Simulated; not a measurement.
Structure: Al2BP3, ordered on the zincblende lattice (Imm2) with 6 atoms a cell, at its r2SCAN minimum. B has 4 P at 1.99–2.11 Å; P has 2 B at 2.11 Å and 2 Al at 2.37 Å; Al has 4 P at 2.33–2.37 Å; P has 1 B at 1.99 Å and 3 Al at 2.33–2.37 Å.

Space group Imm2 (No. 44). a = 3.608 Å, b = 10.971 Å, c = 5.258 Å, α = 90.00°, β = 90.00°, γ = 90.00°

| atom | site | symmetry | x | y | z |
| --- | --- | --- | --- | --- | --- |
| B | 2a | mm2 | 0.0000 | 0.0000 | 0.0063 |
| P | 2b | mm2 | 0.5000 | 0.0000 | 0.7981 |
| Al | 4d | m.. | 0.5000 | 0.1627 | 0.5015 |
| P | 4d | m.. | 0.0000 | 0.1491 | 0.2213 |

4 runs of the program on this cell differ in the functional (and in the settings that go with it). Levels are in eV from each run's valence top; v1 is the last filled band, c1 the first empty one.

Run A, mean stress -0.7 GPa (compression positive):

| point | v5 | v3 | v1 | c1 | c2 | c3 |
| --- | --- | --- | --- | --- | --- | --- |
| Γ | -3.42 | -0.54 | 0.00 | 3.03 | 4.32 | 4.76 |
| X | -3.60 | -2.19 | -0.32 | 2.29 | 2.96 | 5.01 |
| F₀ | -3.98 | -3.15 | -1.81 | 2.87 | 2.97 | 3.49 |
| Λ₀ | -2.82 | -1.15 | -0.70 | 2.55 | 3.72 | 4.76 |

Run B, mean stress +1.2 GPa (compression positive):

| point | v5 | v3 | v1 | c1 | c2 | c3 |
| --- | --- | --- | --- | --- | --- | --- |
| Γ | -3.15 | -0.50 | 0.00 | 1.54 | 2.87 | 3.17 |
| X | -3.26 | -2.05 | -0.26 | 0.92 | 1.54 | 3.43 |
| F₀ | -3.63 | -2.87 | -1.65 | 1.49 | 1.59 | 2.06 |
| Λ₀ | -2.57 | -1.04 | -0.61 | 1.14 | 2.23 | 3.23 |

Run C, mean stress 0.0 GPa (compression positive):

| point | v5 | v3 | v1 | c1 | c2 | c3 |
| --- | --- | --- | --- | --- | --- | --- |
| Γ | -3.27 | -0.52 | 0.00 | 1.80 | 3.22 | 3.54 |
| X | -3.36 | -2.10 | -0.29 | 1.20 | 1.79 | 3.85 |
| F₀ | -3.77 | -2.99 | -1.73 | 1.78 | 1.90 | 2.31 |
| Λ₀ | -2.67 | -1.11 | -0.65 | 1.38 | 2.55 | 3.64 |

Run D, mean stress -0.6 GPa (compression positive):

| point | v5 | v3 | v1 | c1 | c2 | c3 |
| --- | --- | --- | --- | --- | --- | --- |
| Γ | -3.39 | -0.54 | 0.00 | 2.34 | 3.63 | 4.07 |
| X | -3.55 | -2.16 | -0.31 | 1.61 | 2.27 | 4.30 |
| F₀ | -3.94 | -3.12 | -1.79 | 2.18 | 2.29 | 2.80 |
| Λ₀ | -2.79 | -1.14 | -0.69 | 1.87 | 3.03 | 4.07 |

Problem. Match the runs to PBE, r2SCAN, HSE06, PBE0.

Solution. A is PBE0, B is PBE, C is r2SCAN, D is HSE06. In order of the gap: PBE 0.92, r2SCAN 1.20, HSE06 1.59, PBE0 2.26 eV. The stress vanishes for r2SCAN, which relaxed the cell.

No spin polarisation. The prototype was imposed, so other structures may be more stable.

The program warns that its thresholds are loose for a hybrid's stress.

Wall-clock times with 6 atoms in the input: PBE band structure, 8.7 s; r2SCAN single point, 19 s; PBE relaxation, 39 s; r2SCAN relaxation, 51 s; HSE06 single point, 3.6 min; PBE0 single point, 3.7 min. They ran on 4 threads of Arm Neoverse V1. Launch command: `dft run input.yaml --threads 4 --pin off --max-ram 6451MiB --backend cpu --events-out ev --progress --plain --runs-dir out`. This isn't a like-for-like benchmark. The hosts were shared, so the times are rough. The program was a development build.
